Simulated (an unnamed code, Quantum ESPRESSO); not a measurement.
# Sc(0001), 4 layers, one monolayer of S on fcc sites: capacitance across a vacuum gap, part 6 of 7

How does the Fermi level of Sc(0001), 4 layers, one monolayer of S on fcc sites move as charge is added against a counter-electrode?

Quantum ESPRESSO 7.5; plane-wave DFT, PBE, GBRV ultrasoft pseudopotentials; geometry by the unnamed code with PAW datasets.

So far. Step 11 (Self-consistent run: constant Fermi level -3.0 eV): Gauss's law asks for a slope of 180.95 q/A = -0.503 eV/Å in the gap; the run gives -0.503.

**12. Ground state: between two electrodes with a field of 0.002 Ry/bohr**

bc2 puts electrodes at both ends of the cell; esm_efield times the cell length sets the bias between them, and the slab stays neutral.

Input file bc2.in:

```
&control
  prefix = 'bc2'
  outdir = './out'
  pseudo_dir = './pseudo'
  calculation = 'scf'
  tprnfor = .true.
/
&system
  ibrav = 0
  nat = 5
  ntyp = 2
  ecutwfc = 40
  ecutrho = 200
  occupations = 'smearing'
  smearing = 'mv'
  degauss = 0.02
  assume_isolated = 'esm'
  esm_bc = 'bc2'
  esm_efield = 0.002
/
&electrons
  conv_thr = 1e-07
  mixing_beta = 0.4
  electron_maxstep = 120
  mixing_mode = 'local-TF'
/
ATOMIC_SPECIES
  Sc  44.9559  sc_pbe_v1.uspp.F.UPF
  S   32.0600  s_pbe_v1.4.uspp.F.UPF
CELL_PARAMETERS angstrom
  3.30999999998470 0.00000000000000 0.00000000000000
  1.65499999999235 2.86654408651325 0.00000000000000
  0.00000000000000 0.00000000000000 25.91421000000000
ATOMIC_POSITIONS crystal
  Sc  0.666666666667 0.666666666667 -0.186159242108
  Sc  -0.000000000000 -0.000000000000 -0.084359110108
  Sc  0.666666666667 0.666666666667 0.015989664195
  Sc  -0.000000000000 -0.000000000000 0.130371410342
  S   0.333333333333 0.333333333333 0.186159242108
K_POINTS automatic
  12 12 1 0 0 0
```

Command:

```console
OMP_NUM_THREADS=1 mpirun -n 4 pw.x -nk 4 -in bc2.in > bc2.out
```

What it wrote:

```text
[banner, memory and clock lines left out]
Program PWSCF v.7.5 starts
[citation notice left out]

[...]
Message from routine setup:
[...]
bravais-lattice index     =            0
     lattice parameter (alat)  =       6.2550  a.u.
     unit-cell volume          =    1659.2858 (a.u.)^3
     number of atoms/cell      =            5
     number of atomic types    =            2
     number of electrons       =        50.00
     number of Kohn-Sham states=           30
     kinetic-energy cutoff     =      40.0000  Ry
     charge density cutoff     =     200.0000  Ry
     scf convergence threshold =      1.0E-07
     mixing beta               =       0.4000
     number of iterations used =            8  local-TF  mixing
     Exchange-correlation=  SLA  PW   PBX  PBC
                           (   1   4   3   4   0   0   0)

     Effective Screening Medium Method
     Boundary Conditions: Metal-Slab-Metal
     total charge in unit cell        =   0.0000
     field strength                   =   0.0020 Ry/a.u.
     grid points for fit at edges     =        4

[...]
PseudoPot. # 1 for Sc read from file:
     ./pseudo/sc_pbe_v1.uspp.F.UPF
     Pseudo is Ultrasoft + core correction, Zval = 11.0
     Generated by new atomic code, or converted to UPF format
     Using radial grid of  849 points,  6 beta functions with:
                l(1) =   0
                l(2) =   0
                l(3) =   1
                l(4) =   1
                l(5) =   2
                l(6) =   2
     Q(r) pseudized with  6 coefficients,  rinner =    1.200   1.200   1.200
                                                       1.200   1.200

     PseudoPot. # 2 for S  read from file:
     ./pseudo/s_pbe_v1.4.uspp.F.UPF
     Pseudo is Ultrasoft + core correction, Zval =  6.0
     Generated by new atomic code, or converted to UPF format
     Using radial grid of  907 points,  6 beta functions with:
                l(1) =   0
                l(2) =   0
                l(3) =   1
                l(4) =   1
                l(5) =   2
                l(6) =   2
     Q(r) pseudized with  8 coefficients,  rinner =    1.300   1.300   1.300
                                                       1.300   1.300

     atomic species   valence    mass     pseudopotential
     Sc               11.00    44.95590     Sc( 1.00)
     S                 6.00    32.06000     S ( 1.00)

      6 Sym. Ops. (no inversion) found

[...]
number of k points=    19  Marzari-Vanderbilt smearing, width (Ry)=  0.0200
[...]
Dense  grid:    79151 G-vectors     FFT dimensions: (  30,  30, 225)

     Smooth grid:    56849 G-vectors     FFT dimensions: (  25,  25, 200)

     Check: negative core charge=   -0.000003

     Initial potential from superposition of free atoms

     starting charge      49.9904, renormalised to      50.0000

     negative rho (up, down):  9.618E-04 0.000E+00
     Starting wfcs are   56 randomized atomic wfcs

     Self-consistent Calculation

     iteration #  1     ecut=    40.00 Ry     beta= 0.40
     Davidson diagonalization with overlap
     ethr =  1.00E-02,  avg # of iterations =  1.0

     negative rho (up, down):  3.372E-04 0.000E+00

     total energy              =    -401.39790609 Ry
     estimated scf accuracy    <       2.88536175 Ry

     iteration #  2     ecut=    40.00 Ry     beta= 0.40
[...]
negative rho (up, down):  1.590E-04 0.000E+00

[...]
total energy              =    -401.39107901 Ry
     estimated scf accuracy    <       0.84222891 Ry

     iteration #  3     ecut=    40.00 Ry     beta= 0.40
[...]
negative rho (up, down):  1.148E-04 0.000E+00

[...]
total energy              =    -401.41017690 Ry
     estimated scf accuracy    <       0.47448641 Ry

     iteration #  4     ecut=    40.00 Ry     beta= 0.40
[...]
negative rho (up, down):  2.669E-05 0.000E+00

[...]
total energy              =    -401.40950877 Ry
     estimated scf accuracy    <       0.25813908 Ry

     iteration #  5     ecut=    40.00 Ry     beta= 0.40
[...]
negative rho (up, down):  6.750E-06 0.000E+00

[...]
total energy              =    -401.43459787 Ry
     estimated scf accuracy    <       0.08240073 Ry

     iteration #  6     ecut=    40.00 Ry     beta= 0.40
[...]
c_bands:  1 eigenvalues not converged
     c_bands:  1 eigenvalues not converged
[...]
negative rho (up, down):  3.563E-06 0.000E+00

[...]
total energy              =    -401.47228650 Ry
     estimated scf accuracy    <       0.26483333 Ry

[...]
iteration # 28     ecut=    40.00 Ry     beta= 0.40
[...]
negative rho (up, down):  8.610E-04 0.000E+00

[...]
total energy              =    -401.48004301 Ry
     estimated scf accuracy    <       0.00000250 Ry

     iteration # 29     ecut=    40.00 Ry     beta= 0.40
[...]
negative rho (up, down):  8.985E-04 0.000E+00

[...]
total energy              =    -401.48002949 Ry
     estimated scf accuracy    <       0.00000139 Ry

     iteration # 30     ecut=    40.00 Ry     beta= 0.40
[...]
negative rho (up, down):  8.943E-04 0.000E+00

[...]
total energy              =    -401.48003049 Ry
     estimated scf accuracy    <       0.00000072 Ry

     iteration # 31     ecut=    40.00 Ry     beta= 0.40
[...]
negative rho (up, down):  9.417E-04 0.000E+00

[...]
End of self-consistent calculation

          k = 0.0000 0.0000 0.0000 (  7095 PWs)   bands (ev):

   -53.5986 -53.2627 -53.0705 -53.0150 -32.3029 -32.0491 -32.0491 -31.9057
   -31.7608 -31.7608 -31.6812 -31.6285 -31.5615 -31.5615 -31.5486 -31.5486
   -16.6792  -8.5254  -8.0713  -7.2877  -6.0660  -5.0133  -5.0133  -4.2189
    -3.5930  -3.0184  -2.3496  -2.3075  -2.1793  -2.1742

          k = 0.0000 0.0962 0.0000 (  7099 PWs)   bands (ev):

   -53.5964 -53.2605 -53.0685 -53.0125 -32.2997 -32.0674 -32.0533 -31.9012
   -31.7807 -31.7651 -31.6761 -31.6300 -31.5814 -31.5663 -31.5649 -31.5525
   -16.6146  -8.3834  -7.9467  -7.1639  -5.9697  -5.3161  -5.0302  -4.1210
    -3.5831  -3.0603  -2.5019  -2.3303  -2.2704  -2.0687

[...]
the Fermi energy is    -3.7154 ev

!    total energy              =    -401.48001425 Ry
     estimated scf accuracy    <       0.00000009 Ry
     smearing contrib. (-TS)   =      -0.00134903 Ry
     internal energy E=F+TS    =    -401.47866522 Ry

     The total energy is F=E-TS. E is the sum of the following terms:
     one-electron contribution =  -15944.33195867 Ry
     hartree contribution      =    7959.38038641 Ry
     xc contribution           =     -61.77841072 Ry
     ewald contribution        =    7645.25131776 Ry

     convergence has been achieved in  31 iterations

     negative rho (up, down):  9.417E-04 0.000E+00

     Forces acting on atoms (cartesian axes, Ry/au):

     atom    1 type  1   force =     0.00000000    0.00000000    0.01080253
     atom    2 type  1   force =     0.00000000    0.00000000   -0.01085349
     atom    3 type  1   force =     0.00000000    0.00000000   -0.00062377
     atom    4 type  1   force =     0.00000000    0.00000000   -0.00031597
     atom    5 type  2   force =     0.00000000    0.00000000    0.00124257

     Total force =     0.015379     Total SCF correction =     0.000891

[...]
```

Read from the output:

- Fermi energy: -3.715 eV
- slope of the potential below: -0.2638 eV/Å
- vacuum line at the lower end of the cell, over the Fermi level: 5.049 eV
- slope of the potential above: -0.2633 eV/Å
- vacuum line at the upper end of the cell, over the Fermi level: 3.716 eV

The potential energy, planar mean oscillates, so the rows of the table below give means over windows of 2.59 Å about each position, cut where the curve ends. Its maxima inside the range that stand out by 2 % of the span (Å: eV): -3.5: 0.924, -0.9: 0.771, 1.8: 1.92, 4.2: -6.17, 6.8: 5.25. Its minima: -4.8: -12.8, -2.2: -12.4, 0.5: -12.7, 3.3: -12.8, 4.8: -12.0.

Electrostatic potential energy of an electron; zero at the Fermi level. Table of potential energy, planar mean by z; means over each step:

| z (Å) | potential energy, planar mean (eV) |
| --- | --- |
| -11.61 | 4.69 |
| -9.02 | 4.00 |
| -6.43 | 0.134 |
| -3.84 | -5.06 |
| -1.25 | -5.17 |
| 1.34 | -4.06 |
| 3.93 | -9.38 |
| 6.52 | 3.84 |
| 9.11 | 4.73 |
| 11.70 | 4.06 |

The set field of 0.051 V/Å over 25.9 Å is a bias of 1.33 V; the two ends of the cell differ by 1.33 eV. The slope in the vacuum is 0.263 eV/Å in size, more than the set field: the sheet's own dipole step, 2.06 eV at zero charge, adds to what the vacuum must drop, and the slab carries little of it.

**13. Self-consistent run, with mixing_mode = TF, mixing_beta = 0.7, electron_maxstep = 80 and conv_thr = 1e-05**

How much does a setting matter? One run is repeated with a change.

Input file q3.w0.in:

```
&control
  prefix = 'q3.w0'
  outdir = './out'
  pseudo_dir = './pseudo'
  calculation = 'scf'
  tprnfor = .true.
/
&system
  ibrav = 0
  nat = 5
  ntyp = 2
  ecutwfc = 40
  ecutrho = 200
  occupations = 'smearing'
  smearing = 'mv'
  degauss = 0.02
  assume_isolated = 'esm'
  esm_bc = 'bc3'
  tot_charge = 0.0142
/
&electrons
  conv_thr = 1e-05
  mixing_beta = 0.7
  electron_maxstep = 80
  mixing_mode = 'TF'
/
ATOMIC_SPECIES
  Sc  44.9559  sc_pbe_v1.uspp.F.UPF
  S   32.0600  s_pbe_v1.4.uspp.F.UPF
CELL_PARAMETERS angstrom
  3.30999999998470 0.00000000000000 0.00000000000000
  1.65499999999235 2.86654408651325 0.00000000000000
  0.00000000000000 0.00000000000000 25.91421000000000
ATOMIC_POSITIONS crystal
  Sc  0.666666666667 0.666666666667 -0.108545454151
  Sc  -0.000000000000 -0.000000000000 -0.006745322151
  Sc  0.666666666667 0.666666666667 0.093603452151
  Sc  -0.000000000000 -0.000000000000 0.207985198298
  S   0.333333333333 0.333333333333 0.263773030064
K_POINTS automatic
  12 12 1 0 0 0
```

Command:

```console
OMP_NUM_THREADS=1 mpirun -n 4 pw.x -nk 4 -in q3.w0.in > q3.w0.out
```

What it wrote:

```text
[banner, memory and clock lines left out]
Program PWSCF v.7.5 starts
[citation notice left out]

[...]
Message from routine setup:
[...]
bravais-lattice index     =            0
     lattice parameter (alat)  =       6.2550  a.u.
     unit-cell volume          =    1659.2858 (a.u.)^3
     number of atoms/cell      =            5
     number of atomic types    =            2
     number of electrons       =        49.99
     number of Kohn-Sham states=           30
     kinetic-energy cutoff     =      40.0000  Ry
     charge density cutoff     =     200.0000  Ry
     scf convergence threshold =      1.0E-05
     mixing beta               =       0.7000
     number of iterations used =            8  TF        mixing
     Exchange-correlation=  SLA  PW   PBX  PBC
                           (   1   4   3   4   0   0   0)

     Effective Screening Medium Method
     Boundary Conditions: Vacuum-Slab-Metal
     total charge in unit cell        =   0.0142
     grid points for fit at edges     =        4

[...]
PseudoPot. # 1 for Sc read from file:
     ./pseudo/sc_pbe_v1.uspp.F.UPF
     Pseudo is Ultrasoft + core correction, Zval = 11.0
     Generated by new atomic code, or converted to UPF format
     Using radial grid of  849 points,  6 beta functions with:
                l(1) =   0
                l(2) =   0
                l(3) =   1
                l(4) =   1
                l(5) =   2
                l(6) =   2
     Q(r) pseudized with  6 coefficients,  rinner =    1.200   1.200   1.200
                                                       1.200   1.200

     PseudoPot. # 2 for S  read from file:
     ./pseudo/s_pbe_v1.4.uspp.F.UPF
     Pseudo is Ultrasoft + core correction, Zval =  6.0
     Generated by new atomic code, or converted to UPF format
     Using radial grid of  907 points,  6 beta functions with:
                l(1) =   0
                l(2) =   0
                l(3) =   1
                l(4) =   1
                l(5) =   2
                l(6) =   2
     Q(r) pseudized with  8 coefficients,  rinner =    1.300   1.300   1.300
                                                       1.300   1.300

     atomic species   valence    mass     pseudopotential
     Sc               11.00    44.95590     Sc( 1.00)
     S                 6.00    32.06000     S ( 1.00)

      6 Sym. Ops. (no inversion) found

[...]
number of k points=    19  Marzari-Vanderbilt smearing, width (Ry)=  0.0200
[...]
Dense  grid:    79151 G-vectors     FFT dimensions: (  30,  30, 225)

     Smooth grid:    56849 G-vectors     FFT dimensions: (  25,  25, 200)

     Check: negative core charge=   -0.000003

     Initial potential from superposition of free atoms

     starting charge      49.9904, renormalised to      49.9858

     negative rho (up, down):  9.609E-04 0.000E+00
     Starting wfcs are   56 randomized atomic wfcs

     Self-consistent Calculation

     iteration #  1     ecut=    40.00 Ry     beta= 0.70
     Davidson diagonalization with overlap
     ethr =  1.00E-02,  avg # of iterations =  1.0

     negative rho (up, down):  7.590E-04 0.000E+00

     total energy              =    -401.27924809 Ry
     estimated scf accuracy    <       1.33386242 Ry

     iteration #  2     ecut=    40.00 Ry     beta= 0.70
[...]
negative rho (up, down):  6.777E-04 0.000E+00

[...]
total energy              =    -401.37487321 Ry
     estimated scf accuracy    <       1.00343777 Ry

     iteration #  3     ecut=    40.00 Ry     beta= 0.70
[...]
negative rho (up, down):  5.322E-04 0.000E+00

[...]
total energy              =    -401.39776380 Ry
     estimated scf accuracy    <       0.19255598 Ry

     iteration #  4     ecut=    40.00 Ry     beta= 0.70
[...]
negative rho (up, down):  5.261E-04 0.000E+00

[...]
total energy              =    -401.49580926 Ry
     estimated scf accuracy    <       0.56639439 Ry

     iteration #  5     ecut=    40.00 Ry     beta= 0.70
[...]
negative rho (up, down):  4.053E-04 0.000E+00

[...]
total energy              =    -401.48167435 Ry
     estimated scf accuracy    <       0.54267959 Ry

     iteration #  6     ecut=    40.00 Ry     beta= 0.70
[...]
negative rho (up, down):  2.589E-04 0.000E+00

[...]
total energy              =    -401.47210471 Ry
     estimated scf accuracy    <       0.29812505 Ry

[...]
iteration # 48     ecut=    40.00 Ry     beta= 0.70
[...]
negative rho (up, down):  2.386E-03 0.000E+00

[...]
total energy              =    -401.48500003 Ry
     estimated scf accuracy    <       0.00001340 Ry

     iteration # 49     ecut=    40.00 Ry     beta= 0.70
[...]
negative rho (up, down):  1.762E-03 0.000E+00

[...]
total energy              =    -401.47955619 Ry
     estimated scf accuracy    <       0.00001846 Ry

     iteration # 50     ecut=    40.00 Ry     beta= 0.70
[...]
negative rho (up, down):  1.167E-03 0.000E+00

[...]
total energy              =    -401.47493735 Ry
     estimated scf accuracy    <       0.00002342 Ry

     iteration # 51     ecut=    40.00 Ry     beta= 0.70
[...]
negative rho (up, down):  9.241E-04 0.000E+00

[...]
End of self-consistent calculation

          k = 0.0000 0.0000 0.0000 (  7095 PWs)   bands (ev):

   -56.9188 -56.5871 -56.3913 -56.2874 -35.6189 -35.3706 -35.3706 -35.2278
   -35.0854 -35.0854 -34.9769 -34.9293 -34.8698 -34.8698 -34.8335 -34.8335
   -19.9160 -11.8332 -11.3388 -10.5855  -9.3815  -8.2669  -8.2669  -7.5204
    -6.9723  -6.3364  -5.6694  -5.6690  -5.4826  -5.4799

          k = 0.0000 0.0962 0.0000 (  7099 PWs)   bands (ev):

   -56.9166 -56.5848 -56.3892 -56.2849 -35.6158 -35.3888 -35.3747 -35.2234
   -35.1050 -35.0897 -34.9729 -34.9296 -34.8861 -34.8738 -34.8537 -34.8383
   -19.8515 -11.6899 -11.2138 -10.4620  -9.2820  -8.5755  -8.2829  -7.4208
    -6.9544  -6.3800  -5.8281  -5.6511  -5.5741  -5.3994

[...]
the Fermi energy is    -7.0388 ev

!    total energy              =    -401.47158534 Ry
     estimated scf accuracy    <       0.00000287 Ry
     smearing contrib. (-TS)   =      -0.00149058 Ry
     internal energy E=F+TS    =    -401.47009476 Ry

     The total energy is F=E-TS. E is the sum of the following terms:
     one-electron contribution =  -32045.61742034 Ry
     hartree contribution      =   16003.98107158 Ry
     xc contribution           =     -61.76568929 Ry
     ewald contribution        =   15701.93194329 Ry

     convergence has been achieved in  51 iterations

     negative rho (up, down):  9.241E-04 0.000E+00

     Forces acting on atoms (cartesian axes, Ry/au):

     atom    1 type  1   force =     0.00000000    0.00000000    0.01099906
     atom    2 type  1   force =     0.00000000    0.00000000   -0.00941705
     atom    3 type  1   force =     0.00000000    0.00000000   -0.00019797
     atom    4 type  1   force =     0.00000000    0.00000000    0.00309665
     atom    5 type  2   force =     0.00000000    0.00000000   -0.00132031

     Total force =     0.014867     Total SCF correction =     0.007901
     SCF correction compared to forces is large: reduce conv_thr to get better values

[...]
```

The changed values were drawn from a wide range, not chosen for quality; the comparison shows what they did here together.

Beside the run it was changed from:

| quantity | this run | unchanged run | difference |
| --- | --- | --- | --- |
| vacuum line at the upper end of the cell, over the Fermi level (eV) | 7.039 | 7.043 | -0.0035 |
| vacuum line at the lower end of the cell, over the Fermi level (eV) | 3.625 | 3.562 | 0.063 |
| SCF iterations | 51 | 40 |  |

This run starts from superposed atoms, the unchanged one from a saved density, so their iteration counts don't compare.

Of the changes, the loose conv_thr is the one that can move converged levels.

Levels move by up to 63 meV, so the change matters at the level of the results.

[end of part 6 of 7]

[Logs are printed without paths, hosts, clocks, repeated set-up lines and the standing remarks that a program may print on its own settings, such as how far it seeks lower states.]

[Hosts, paths, dates, database ids (printed as entryN), source tags and the programs' standing remarks are cut or masked in the printed files.]

[Maps of the electrostatic potential energy from the unnamed code leave out the sawtooth potential of an applied field or a dipole correction, so their vacuum need not be flat; planar profiles and work functions include it.]
